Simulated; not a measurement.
The calculation used DFT PBE, scalar-relativistic, plane waves, PAW, and for the lanthanide a 4f-in-core norm-conserving potential. Settings: cutoff 660 eV, Γ-centred meshes spaced at most about 0.3 Å⁻¹, and about 0.25 Å⁻¹ or finer for metals (2π included), Gaussian smearing. No spin polarisation.

Temperature and zero-point effects are left out.

Compare these two cells of SrPr₂C₂, each relaxed at this level.

1.

Space group Immm (No. 71). a = 3.529 Å, b = 5.968 Å, c = 11.924 Å, α = 90.00°, β = 90.00°, γ = 90.00°
```json
{"atom": "Sr", "site": "2a", "symmetry": "mmm", "x": "0.0000", "y": "0.0000", "z": "0.0000"}
{"atom": "Pr", "site": "4j", "symmetry": "mm2", "x": "0.5000", "y": "0.0000", "z": "0.6583"}
{"atom": "C", "site": "4h", "symmetry": "m2m", "x": "0.5000", "y": "0.6149", "z": "0.0000"}
```

2.

Space group Amm2 (No. 38). a = 4.673 Å, b = 3.919 Å, c = 17.664 Å, α = 90.00°, β = 90.00°, γ = 90.00°
```
atom  site  symmetry       x       y       z
  Sr    2a       mm2  0.0000  0.0000  0.2631
  Pr    2b       mm2  0.5000  0.5000  0.1055
  Pr    2a       mm2  0.0000  0.5000  0.4733
   C    4c       .m.  0.1405  0.0000  0.1152
```

**Question.** Which is lower in energy, and by how much?

**Answer.** Cell 1 is lower, by 123 meV/atom. Cell 1 has space group Immm (No. 71), 25.1 Å³/atom and no gap on its mesh; cell 2 has space group Amm2 (No. 38), 32.3 Å³/atom and no gap. Counting C atoms around Pr and Sr (those within 1.25 times the shortest such distance or 1.15 times the sum of covalent radii, 1.27 where that leaves under three; a slash parts the counts of unlike sites), cell 1 has Sr 4, Pr 4 and cell 2 has Sr 2, Pr 2/4. Cell 1 and cell 2 both hold C–C pairs. The denser one is the lower, and pressure would at first widen the difference. Even the lower one lies +0.10 eV/atom against the reference forms of the elements (uncorrected), so neither is stable at this level. In cell 1, Sr has 4 C at 2.90 Å, 2 Sr at 3.53 Å and 4 Pr at 3.53 Å; Pr is surrounded by 4 C at 2.67 Å, 2 Pr at 3.53 Å and 2 Sr at 3.53 Å; C is surrounded by 1 C at 1.37 Å, 4 Pr at 2.67 Å and 2 Sr at 2.90 Å. In cell 2, Sr is surrounded by 2 C at 2.69 Å, 2 Sr at 3.92 Å and 6 Pr at 4.13–4.20 Å; around Pr on its first site lie 4 C at 2.59 Å, 4 C at 3.58 Å, 6 Pr at 3.84–3.92 Å and 4 Sr at 4.13 Å; C has 1 C at 1.31 Å, 3 Pr at 2.59 Å and 1 Sr at 2.69 Å; 1 more site not described. Both come from invented guesses.

Cells relaxed within their symmetry can be saddle points.

The lanthanide is trivalent by construction, without f bands, f moments or other valences.
